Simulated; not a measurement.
A crystal relaxed with r2SCAN in a PAW code has space group P3m1 (No. 156) and a = 4.368 Å, c = 14.453 Å.

| atom | site | x | y | z |
| --- | --- | --- | --- | --- |
| Mg | 1b | 0.3333 | 0.6667 | 0.0014 |
| Zn | 1b | 0.3333 | 0.6667 | 0.5004 |
| Zn | 1c | 0.6667 | 0.3333 | 0.2566 |
| Zn | 1c | 0.6667 | 0.3333 | 0.7443 |
| Xx | 1b | 0.3333 | 0.6667 | 0.1954 |
| Xx | 1b | 0.3333 | 0.6667 | 0.6842 |
| Xx | 1c | 0.6667 | 0.3333 | 0.4402 |
| Xx | 1c | 0.6667 | 0.3333 | 0.9277 |

r2SCAN gives a direct gap of 1.84 eV at Γ. The HSE06 gap is direct at Γ: 2.26 eV. Meshes: r2SCAN 12×12×2, HSE06 6×6×2.

Q: Which element is Xx?
A. Se
B. O
C. S
D. Te

A: D. Xx is Te: MgZn3Te4, ordered on the wurtzite lattice (P3m1) with 8 atoms a cell. Mg is surrounded by 4 Te at 2.74–2.80 Å; Zn is surrounded by 4 Te at 2.66–2.67 Å; Zn is surrounded by 4 Te at 2.65–2.67 Å; Te is surrounded by 3 Zn at 2.67 Å and 1 Mg at 2.80 Å; Te is surrounded by 4 Zn at 2.66–2.67 Å; Te is surrounded by 4 Zn at 2.65–2.67 Å; Te is surrounded by 1 Zn at 2.65 Å and 3 Mg at 2.74 Å.

No spin polarisation and no zero-point or thermal motion; the cell was built from a prototype and may be hypothetical.

Spin-orbit coupling is left out, which matters wherever the heavy atoms make up the band edges.

The meshes of the hybrids are coarse, so their gaps aren't converged to the digits shown.

Timing: 6 timed runs behind this (inputs of 8 atoms) took 49 s to 11 min of wall time each (median 96 s), on 4 threads of Arm Neoverse N1. Of these: r2SCAN single point, 75 s; r2SCAN relaxation, 2 min; HSE06 single point, 11 min. Each time covers all that its run computed. The hosts were shared, and the program was a development build.
